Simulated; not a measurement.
# Mg3ZnO4: the cell at several levels of theory, part 2 of 2

The system is Mg3ZnO4 as one 8-atom ordering (Pm-3m) on the rocksalt lattice, a generated structure that needn't be the ground state.

Plane waves. The steps go on from the part before.

**3. Relaxation with r2SCAN**

It starts from the cell of step 2.

The input, input.yaml:

```yaml
crystal:
  lattice:
    - [4.2753056414, 0.0, 0.0]
    - [0.0, 4.2753056414, 0.0]
    - [0.0, 0.0, 4.2753056414]
  atoms:
    - { symbol: Mg, position: [0.5, 0.0, 0.0] }
    - { symbol: O, position: [0.0, 0.5, 0.5] }
    - { symbol: Mg, position: [0.0, 0.5, 0.0] }
    - { symbol: O, position: [0.5, 0.0, 0.5] }
    - { symbol: Mg, position: [0.0, 0.0, 0.5] }
    - { symbol: O, position: [0.5, 0.5, 0.0] }
    - { symbol: Zn, position: [0.5, 0.5, 0.5] }
    - { symbol: O, position: [0.0, 0.0, 0.0] }
kpoints:
  mp_grid: { grid: [6, 6, 6] }
hamiltonian:
  xc: r2scan
scf:
  occupations: { method: fermi_dirac, width: 0.02 }
relax:
  f_tol: 0.005
  cell: {}
```

Command:

```sh
> dft run input.yaml --threads 2 --pin off --max-ram 29491MiB --backend cpu --events-out ev --progress --plain --runs-dir out
```

What it wrote:

```text
Engine: dft, x86_64-unknown-linux-gnu
Pseudopotentials: kind: paw
Pseudopotential: Mg, paw, valence charge 10, recommended cutoff 500 eV (meta_gga), Mg.paw
Pseudopotential: O, paw, valence charge 6, recommended cutoff 500 eV (meta_gga), O.paw
Pseudopotential: Zn, paw, valence charge 12, recommended cutoff 500 eV (meta_gga), Zn.paw
Functional definition: r2SCAN
  parameter k0 = 0.174
  parameter k1 = 0.065
  parameter a1 = 4.9479
  exchange = r2scan_x(k0 = k0, k1 = k1, a1 = a1)
  correlation = r2scan_c
Crystal: 8 atoms, lattice volume = 78.145 Å³
Basis set: ecut = 500 eV, 1935 PW (Γ), exchange–correlation on 128×128×128 points (64 copies of the dense FFT grid, shifted against one another)
Bands: 41, of which v1, the nominal top of the filled ones, is band 33 counted from 1 (32 counted from 0)
Symmetry: 48 space group operations
Space group: Pm-3m (ITA 221), of the structure as read, at distance tolerance 4.3e-5 Å
k-points: 20 of 216
Non-local potential: Mg, projectors of the file, l = 0: 3, l = 1: 2, l = 2: 1
Non-local potential: O, projectors of the file, l = 0: 2, l = 1: 2, l = 2: 1
Non-local potential: Zn, projectors of the file, l = 0: 2, l = 1: 2, l = 2: 3, l = 3: 1
PAW form: soft (Blöchl's): semilocal exchange-correlation on the pseudo side does not see the compensation charge
PAW frozen core: Mg, regenerated for the run's functional (the file was generated under x = pbe(κ = 0.804, μ = 0.2195149727645171), c = pbe(β = 0.06672455060314922))
PAW frozen core: O, regenerated for the run's functional (the file was generated under x = pbe(κ = 0.804, μ = 0.2195149727645171), c = pbe(β = 0.06672455060314922))
PAW frozen core: Zn, regenerated for the run's functional (the file was generated under x = pbe(κ = 0.804, μ = 0.2195149727645171), c = pbe(β = 0.06672455060314922))
PAW one-centre angular grid: Mg, 302 points (default); XC on 224 Gauss nodes
PAW one-centre angular grid: O, 302 points (default); XC on 160 Gauss nodes
PAW one-centre angular grid: Zn, 590 points (default); XC on 261 of its mesh's 2673 points in the sphere
Initial density: superposition of atomic densities (neutral atoms: chi_scale 0, normalization atom), corrected by the library's trained network
Initial wavefunctions: pseudopotential atomic-orbital guess
Functional: x = r2scan, c = r2scan; τ floored in thin density (d = 2e-4 eV/Å³)
SCF iter   1: F=—  HF=-11389.464408 eV  |F-HF|=—  |Δ(HF+E_count)|=         —  Δρ=1.50e-2  dr2=8.95e-2  dr2_τ=2.38e-1  ethr=1.77e-3  ⟨swp⟩=6.2  Hψ=3488  notcnv=0  defer=1
preconditioner: auto → Resta (q_TF=auto, 2.653 Å⁻¹)  ε∞=3.9  [insulator: Δε(μ)=2.890 eV  Ē_g=16.112 eV  σ=0.020 eV  W_gap=1.00  n_scr=26 (ndim 8)  ℏωp=27.2 eV  f_vac=0.000  D(μ)=0.00/eV (n_scr^D=0)  ε∞_Penn≈3.9]
SCF iter   2: F=—  HF=-11389.700275 eV  |F-HF|=—  |Δ(HF+E_count)|=   2.36e-1  Δρ=5.66e-3  dr2=1.80e-2  dr2_τ=9.28e-4  ethr=1.36e-4  ⟨swp⟩=2.7  Hψ=1602  notcnv=0  defer=52
SCF iter   3: F=—  HF=-11389.698059 eV  |F-HF|=—  |Δ(HF+E_count)|=   2.22e-3  Δρ=3.93e-3  dr2=5.39e-3  dr2_τ=4.38e-4  ethr=2.73e-5  ⟨swp⟩=2.0  Hψ=1214  notcnv=0  defer=32
automatic band count: iteration 3 solves 40 bands in place of 41: the levels show a gap, and the empty bands left out lie too high to hold charge; the band table lists the bands solved (type scf.n_extra_bands for more)
SCF iter   4: F=—  HF=-11389.697329 eV  |F-HF|=—  |Δ(HF+E_count)|=   7.30e-4  Δρ=7.01e-4  dr2=2.19e-4  dr2_τ=3.85e-5  ethr=8.16e-6  ⟨swp⟩=2.0  Hψ=1238  notcnv=0  defer=36
SCF iter   5: F=—  HF=-11389.697350 eV  |F-HF|=—  |Δ(HF+E_count)|=   2.12e-5  Δρ=1.74e-4  dr2=1.27e-5  dr2_τ=1.57e-6  ethr=3.32e-7  ⟨swp⟩=2.2  Hψ=1059  notcnv=0  defer=36
SCF iter   6: F=—  HF=-11389.697360 eV  |F-HF|=—  |Δ(HF+E_count)|=   1.04e-5  Δρ=8.39e-5  dr2=3.71e-6  dr2_τ=6.50e-7  ethr=1.93e-8  ⟨swp⟩=2.0  Hψ=1172  notcnv=0  defer=20
automatic band count: iteration 6 solves 39 bands in place of 40: the levels show a gap, and the empty bands left out lie too high to hold charge; the band table lists the bands solved (type scf.n_extra_bands for more)
SCF iter   7: F=—  HF=-11389.697360 eV  |F-HF|=—  |Δ(HF+E_count)|=   8.67e-7  Δρ=1.71e-5  dr2=1.60e-7  dr2_τ=3.04e-8  ethr=5.62e-9  ⟨swp⟩=2.0  Hψ=1137  notcnv=0  defer=20
SCF iter   8: F=-11389.697360 eV  HF=-11389.697360 eV  |F-HF|=6.95e-9  |Δ(HF+E_count)|=   8.74e-8  Δρ=4.17e-6  dr2=9.05e-9  dr2_τ=8.17e-10  ethr=1.52e-10  ⟨swp⟩=4.0  Hψ=2695  notcnv=0
SCF 1 converged in 8 iterations: F = -11389.697360 eV  dr2 = 9.05e-9
relax step   1: F+E_penalty+E_count = -11389.69735969 eV  Δ(F+E_penalty+E_count) = +0.000e0 eV  max|allowed force component| = 2.127e-29 eV/Å  Δτ_max = 0.0000 Å  P = -5.949 GPa  Ω = 78.145 Å³  (8 SCF iters, dr2 threshold 1.00e-7 eV, accepted)
Crystal: 8 atoms, lattice volume = 76.697 Å³
Initial density: handed on by an earlier stage of this run
Initial wavefunctions: those handed on with the density
iter 1 solved again at ethr=2.52e-6 eV; its pass at ethr=3.10e-3 eV (dr2=1.66e-3 eV) is discarded
SCF iter   1: F=—  HF=-11389.732204 eV  |F-HF|=—  |Δ(HF+E_count)|=         —  Δρ=1.72e-3  dr2=1.74e-3  dr2_τ=8.74e-3  ethr=2.52e-6  ⟨swp⟩=1.8  Hψ=3411  notcnv=0
automatic band count: iteration 1 solves 38 bands in place of 41: the levels show a gap, and the empty bands left out lie too high to hold charge; the band table lists the bands solved (type scf.n_extra_bands for more)
preconditioner: auto → Resta (q_TF=auto, 2.661 Å⁻¹)  ε∞=4.3  [insulator: Δε(μ)=2.945 eV  Ē_g=15.081 eV  σ=0.020 eV  W_gap=1.00  n_scr=26 (ndim 8)  ℏωp=27.5 eV  f_vac=0.000  D(μ)=0.00/eV (n_scr^D=0)  ε∞_Penn≈4.3]
SCF iter   2: F=—  HF=-11389.739092 eV  |F-HF|=—  |Δ(HF+E_count)|=   6.89e-3  Δρ=7.96e-4  dr2=4.62e-4  dr2_τ=2.70e-5  ethr=2.52e-6  ⟨swp⟩=2.0  Hψ=1280  notcnv=0
SCF iter   3: F=—  HF=-11389.739164 eV  |F-HF|=—  |Δ(HF+E_count)|=   7.19e-5  Δρ=4.67e-4  dr2=1.11e-4  dr2_τ=1.25e-5  ethr=7.00e-7  ⟨swp⟩=2.0  Hψ=1168  notcnv=0
SCF iter   4: F=—  HF=-11389.739146 eV  |F-HF|=—  |Δ(HF+E_count)|=   1.80e-5  Δρ=1.76e-4  dr2=1.99e-5  dr2_τ=1.13e-6  ethr=1.68e-7  ⟨swp⟩=2.0  Hψ=1099  notcnv=0
SCF iter   5: F=—  HF=-11389.739151 eV  |F-HF|=—  |Δ(HF+E_count)|=   5.08e-6  Δρ=7.55e-5  dr2=4.12e-6  dr2_τ=3.59e-7  ethr=3.02e-8  ⟨swp⟩=2.0  Hψ=1098  notcnv=0
SCF iter   6: F=-11389.739150 eV  HF=-11389.739150 eV  |F-HF|=2.58e-7  |Δ(HF+E_count)|=   5.71e-7  Δρ=2.06e-5  dr2=4.16e-7  dr2_τ=2.73e-8  ethr=1.21e-9  ⟨swp⟩=3.0  Hψ=2926  notcnv=0
SCF 2 converged in 6 iterations: F = -11389.739150 eV  dr2 = 4.16e-7
relax step   2: F+E_penalty+E_count = -11389.73914978 eV  Δ(F+E_penalty+E_count) = -4.179e-2 eV  max|allowed force component| = 1.099e-29 eV/Å  Δτ_max = 0.0000 Å  P = -3.078 GPa  Ω = 76.697 Å³  energy of the carried Pulay correction = +7.850e-4 eV  (6 SCF iters, dr2 threshold 8.00e-7 eV, accepted)
Crystal: 8 atoms, lattice volume = 75.203 Å³
iter 1 solved again at ethr=3.03e-6 eV; its pass at ethr=3.10e-3 eV (dr2=2.00e-3 eV) is discarded
SCF iter   1: F=—  HF=-11389.745899 eV  |F-HF|=—  |Δ(HF+E_count)|=         —  Δρ=1.87e-3  dr2=2.03e-3  dr2_τ=9.86e-3  ethr=3.03e-6  ⟨swp⟩=1.9  Hψ=3421  notcnv=0
automatic band count: iteration 1 solves 38 bands in place of 41: the levels show a gap, and the empty bands left out lie too high to hold charge; the band table lists the bands solved (type scf.n_extra_bands for more)
preconditioner: auto → Resta (q_TF=auto, 2.670 Å⁻¹)  ε∞=4.3  [insulator: Δε(μ)=3.056 eV  Ē_g=15.270 eV  σ=0.020 eV  W_gap=1.00  n_scr=26 (ndim 8)  ℏωp=27.8 eV  f_vac=0.000  D(μ)=0.00/eV (n_scr^D=0)  ε∞_Penn≈4.3]
SCF iter   2: F=—  HF=-11389.753608 eV  |F-HF|=—  |Δ(HF+E_count)|=   7.71e-3  Δρ=8.54e-4  dr2=5.23e-4  dr2_τ=3.16e-5  ethr=3.03e-6  ⟨swp⟩=2.0  Hψ=1280  notcnv=0
SCF iter   3: F=—  HF=-11389.753682 eV  |F-HF|=—  |Δ(HF+E_count)|=   7.43e-5  Δρ=4.95e-4  dr2=1.20e-4  dr2_τ=1.36e-5  ethr=7.93e-7  ⟨swp⟩=2.0  Hψ=1205  notcnv=0
SCF iter   4: F=—  HF=-11389.753662 eV  |F-HF|=—  |Δ(HF+E_count)|=   2.04e-5  Δρ=1.89e-4  dr2=2.23e-5  dr2_τ=1.30e-6  ethr=1.82e-7  ⟨swp⟩=2.0  Hψ=1102  notcnv=0
SCF iter   5: F=—  HF=-11389.753667 eV  |F-HF|=—  |Δ(HF+E_count)|=   5.46e-6  Δρ=8.12e-5  dr2=4.67e-6  dr2_τ=3.96e-7  ethr=3.38e-8  ⟨swp⟩=2.0  Hψ=1110  notcnv=0
SCF iter   6: F=-11389.753666 eV  HF=-11389.753667 eV  |F-HF|=2.62e-7  |Δ(HF+E_count)|=   6.05e-7  Δρ=2.11e-5  dr2=4.53e-7  dr2_τ=2.73e-8  ethr=1.21e-9  ⟨swp⟩=3.1  Hψ=2973  notcnv=0
SCF 3 converged in 6 iterations: F = -11389.753666 eV  dr2 = 4.53e-7
relax step   3: F+E_penalty+E_count = -11389.75366631 eV  Δ(F+E_penalty+E_count) = -1.452e-2 eV  max|allowed force component| = 7.979e-30 eV/Å  Δτ_max = 0.0000 Å  P = +0.197 GPa  Ω = 75.203 Å³  energy of the carried Pulay correction = +1.611e-3 eV  (6 SCF iters, dr2 threshold 8.00e-7 eV, accepted)
Crystal: 8 atoms, lattice volume = 75.291 Å³
iter 1 solved again at ethr=1.24e-8 eV; its pass at ethr=3.10e-3 eV (dr2=8.20e-6 eV) is discarded
SCF iter   1: F=—  HF=-11389.753641 eV  |F-HF|=—  |Δ(HF+E_count)|=         —  Δρ=1.16e-4  dr2=7.27e-6  dr2_τ=3.58e-5  ethr=1.24e-8  ⟨swp⟩=2.0  Hψ=3300  notcnv=0
automatic band count: iteration 1 solves 38 bands in place of 41: the levels show a gap, and the empty bands left out lie too high to hold charge; the band table lists the bands solved (type scf.n_extra_bands for more)
preconditioner: auto → Resta (q_TF=auto, 2.669 Å⁻¹)  ε∞=4.3  [insulator: Δε(μ)=3.050 eV  Ē_g=15.241 eV  σ=0.020 eV  W_gap=1.00  n_scr=26 (ndim 8)  ℏωp=27.7 eV  f_vac=0.000  D(μ)=0.00/eV (n_scr^D=0)  ε∞_Penn≈4.3]
SCF iter   2: F=—  HF=-11389.753670 eV  |F-HF|=—  |Δ(HF+E_count)|=   2.86e-5  Δρ=5.03e-5  dr2=1.54e-6  dr2_τ=1.19e-7  ethr=1.10e-8  ⟨swp⟩=2.0  Hψ=1180  notcnv=0
SCF iter   3: F=—  HF=-11389.753670 eV  |F-HF|=—  |Δ(HF+E_count)|=   2.89e-7  Δρ=2.81e-5  dr2=3.41e-7  dr2_τ=4.91e-8  ethr=2.34e-9  ⟨swp⟩=2.0  Hψ=1163  notcnv=0
SCF iter   4: F=-11389.753670 eV  HF=-11389.753670 eV  |F-HF|=2.57e-8  |Δ(HF+E_count)|=   2.44e-8  Δρ=1.15e-5  dr2=5.04e-8  dr2_τ=5.28e-9  ethr=1.48e-10  ⟨swp⟩=4.0  Hψ=2717  notcnv=0
SCF 4 converged in 4 iterations: F = -11389.753670 eV  dr2 = 5.04e-8
relax step   4: F+E_penalty+E_count = -11389.75367014 eV  Δ(F+E_penalty+E_count) = -3.831e-6 eV  max|allowed force component| = 1.137e-29 eV/Å  Δτ_max = 0.0000 Å  P = -0.006 GPa  Ω = 75.291 Å³  energy of the carried Pulay correction = +1.561e-3 eV  (4 SCF iters, dr2 threshold 9.75e-8 eV, accepted)
Initial wavefunctions: pseudopotential atomic-orbital guess (no wavefunctions were taken with the density)
iter 1 solved again at ethr=9.36e-9 eV; its pass at ethr=3.10e-3 eV (dr2=6.17e-6 eV) is discarded
SCF iter   1: F=—  HF=-11389.751982 eV  |F-HF|=—  |Δ(HF+E_count)|=         —  Δρ=1.05e-4  dr2=9.81e-7  dr2_τ=3.01e-6  ethr=9.36e-9  ⟨swp⟩=3.1  Hψ=6071  notcnv=0
preconditioner: auto → Resta (q_TF=auto, 2.669 Å⁻¹)  ε∞=3.9  [insulator: Δε(μ)=3.051 eV  Ē_g=16.337 eV  σ=0.020 eV  W_gap=1.00  n_scr=26 (ndim 8)  ℏωp=27.7 eV  f_vac=0.000  D(μ)=0.00/eV (n_scr^D=0)  ε∞_Penn≈3.9]
SCF iter   2: F=—  HF=-11389.751984 eV  |F-HF|=—  |Δ(HF+E_count)|=   1.87e-6  Δρ=5.96e-5  dr2=5.04e-7  dr2_τ=2.34e-7  ethr=1.49e-9  ⟨swp⟩=2.0  Hψ=1189  notcnv=0
SCF iter   3: F=—  HF=-11389.751984 eV  |F-HF|=—  |Δ(HF+E_count)|=   5.08e-7  Δρ=1.37e-5  dr2=2.01e-8  dr2_τ=1.49e-8  ethr=7.63e-10  ⟨swp⟩=2.0  Hψ=1158  notcnv=0
SCF iter   4: F=—  HF=-11389.751984 eV  |F-HF|=—  |Δ(HF+E_count)|=   5.56e-9  Δρ=2.34e-6  dr2=2.43e-9  dr2_τ=5.00e-10  ethr=3.04e-11  ⟨swp⟩=2.0  Hψ=1240  notcnv=0
SCF iter   5: F=—  HF=-11389.751984 eV  |F-HF|=—  |Δ(HF+E_count)|=   1.81e-9  Δρ=1.10e-6  dr2=4.05e-10  dr2_τ=4.44e-11  ethr=3.68e-12  ⟨swp⟩=2.0  Hψ=1150  notcnv=0
SCF iter   6: F=-11389.751984 eV  HF=-11389.751984 eV  |F-HF|=2.00e-11  |Δ(HF+E_count)|=   1.04e-9  Δρ=3.28e-7  dr2=2.82e-11  dr2_τ=5.51e-12  ethr=1.00e-12  ⟨swp⟩=4.2  Hψ=2863  notcnv=0
SCF 5 converged in 6 iterations: F = -11389.751984 eV  dr2 = 2.82e-11
relax step   5: F+E_penalty+E_count = -11389.75198435 eV  Δ(F+E_penalty+E_count) = +1.686e-3 eV  max|allowed force component| = 9.655e-30 eV/Å  Δτ_max = 0.0000 Å  P = +0.010 GPa  Ω = 75.291 Å³  stress off target by 9.99e-3 GPa  SCF on the basis re-selected at this cell (its energy is not comparable with the rows above)  (6 SCF iters)
basis re-selected at this cell: Δ(F+E_penalty+E_count) = +1.686e-3 eV, ΔP = +0.016 GPa vs the last step (what re-selecting the basis moved, of the pressure what is left beyond the Pulay correction that the steps carried, after the strain that the cell walked since its last selection, with what the two solves' SCF thresholds leave and, on support functions, any second-order correction that the steps lacked; it is no measure of the basis error at this ecutwfc). This SCF's stress stands 9.99e-3 GPa from its target on what of the cell is left free (relax.cell.stress_tol is 5.00e-2 GPa) and its largest allowed force component is 9.66e-30 eV/Å (relax.f_tol is 5.00e-3 eV/Å): within both
SCF converged after 6 iterations
Free energy (F): -11389.751984 eV
Harris-Foulkes:  -11389.751984 eV  (|F-HF|=2.00e-11)
Internal energy: -11389.751984 eV  (E = F + TS)
E sigma→0 (E₀):  -11389.751984 eV
Fermi energy:    10.728063 eV
--- Per-component energies (eV) ---
  E_band       = -862.919844
  E_kinetic    = 1077.547278
  E_local      = -6533.648925  (includes V_loc(G=0)·N_el)
  E_nonlocal   = 1100.976063
  E_hartree    = 2378.388515
  E_xc         = -506.543430
  E_vxc        = -605.320612  (∫ρ·V_xc dr)
  E_paw        = -3384.864538  (= ΣΔE_a)
  E_vpaw       = -697.612112  (= ΣTr[D̂ρ^β])
  E_aug_tail   = 0.004004  (compensation charges beyond the density's cutoff)
  E_vtau       = 38.357549  (kinetic-family band-sum trace: ∫τ·v_τ [+ j·A + Jᵃ·Aᵃ] dr)
  E_ewald      = -5521.221943
  E_core_change = -0.389007  (= ΣΔE_core)
  E_smearing   = -0.000000  (= −TS)
  E_closure    = -0.000000  (closes the sum)
  Σ components = -11389.751984   (vs F -11389.751984, Δ=0.00e0)
--- Forces (eV/Å), atoms counted from 1 ---
  atom   1  Mg     0.00000000    -0.00000000    -0.00000000
  atom   2  O      0.00000000    -0.00000000     0.00000000
  atom   3  Mg     0.00000000    -0.00000000    -0.00000000
  atom   4  O     -0.00000000     0.00000000     0.00000000
  atom   5  Mg    -0.00000000    -0.00000000    -0.00000000
  atom   6  O      0.00000000     0.00000000    -0.00000000
  atom   7  Zn     0.00000000    -0.00000000     0.00000000
  atom   8  O     -0.00000000     0.00000000    -0.00000000
  max |Σ_I F_I| component: 6.90e-30 eV/Å
--- Stress (GPa, compression-positive) ---
        0.009987       0.000000      -0.000000
       -0.000000       0.009987       0.000000
       -0.000000       0.000000       0.009987
  P = ⅓ Tr σ = 0.0100 GPa (0.100 kbar)
--- Relaxed structure (4 steps of the walk, 4 accepted, 1 SCFs on fresh bases) ---
  F+E_penalty+E_count = -11389.75198435 eV   max|allowed force component| = 9.655e-30 eV/Å   (the final SCF, on the basis selected at the relaxed cell)
  cell:  # Å, volume = 75.2912 Å³
    - [4.222614333371241, 1.2037062152420224e-35, -6.419766481290786e-35]
    - [5.256183806556831e-34, 4.222614333371241, 0.0]
    - [-6.419766481290786e-35, 0.0, 4.222614333371241]
  atoms:
    - { symbol: Mg, position: [0.5, -3.2077474473202124e-38, -3.2993973750253847e-38] }
    - { symbol: O, position: [8.065193585512214e-38, 0.5, 0.5] }
    - { symbol: Mg, position: [6.6721146911611296e-37, 0.5, -3.2993973747691626e-38] }
    - { symbol: O, position: [0.5, -4.133411711391329e-37, 0.5] }
    - { symbol: Mg, position: [3.152757491376098e-37, -1.7413486147628408e-38, 0.5] }
    - { symbol: O, position: [0.5, 0.5, -3.6659970871568644e-39] }
    - { symbol: Zn, position: [0.5, 0.5, 0.5] }
    - { symbol: O, position: [8.065193583326026e-38, 5.590645551870386e-38, -6.232195041377641e-38] }
```

It took 11 s on 2 threads of AMD EPYC 7R13 (Zen 3), shared host; peak memory 0.57 GiB.

The steps:

```csv
step,energy change (meV/atom),largest force (eV/Å),pressure (GPa),volume (Å³/atom)
1,0.0,0.0000,-5.95,9.768
2,-5.2,0.0000,-3.08,9.587
3,-7.0,0.0000,0.20,9.400
4,-7.0,0.0000,-0.01,9.411
5,-6.8,0.0000,0.01,9.411
```

Step 5 solves the same cell on a plane-wave basis chosen anew, so the energy can jump there without a move.

The table lists every geometry solved, with passes on a fresh basis, whose energies don't compare exactly with the rows above.

```
                       before  after   change
                a (Å)   4.275  4.223  -1.23 %
     volume (Å³/atom)   9.768  9.411  -3.65 %
shortest distance (Å)   2.138  2.111  -1.23 %
          space group   Pm-3m  Pm-3m     same
```

**4. The cells side by side**

This closing draws on all 2 parts.

```
 level  a (Å)  volume (Å³/atom)  space group  SCF geometries
   PBE  4.275             9.768        Pm-3m              11
r2SCAN  4.223             9.411        Pm-3m               5
```

What this shows: The first relaxation changed the volume by +28.3 % from the start. The volume runs from r2SCAN (least) to PBE (most), a spread of 3.8 %, or 1.2 % in length if all axes shared it alike.
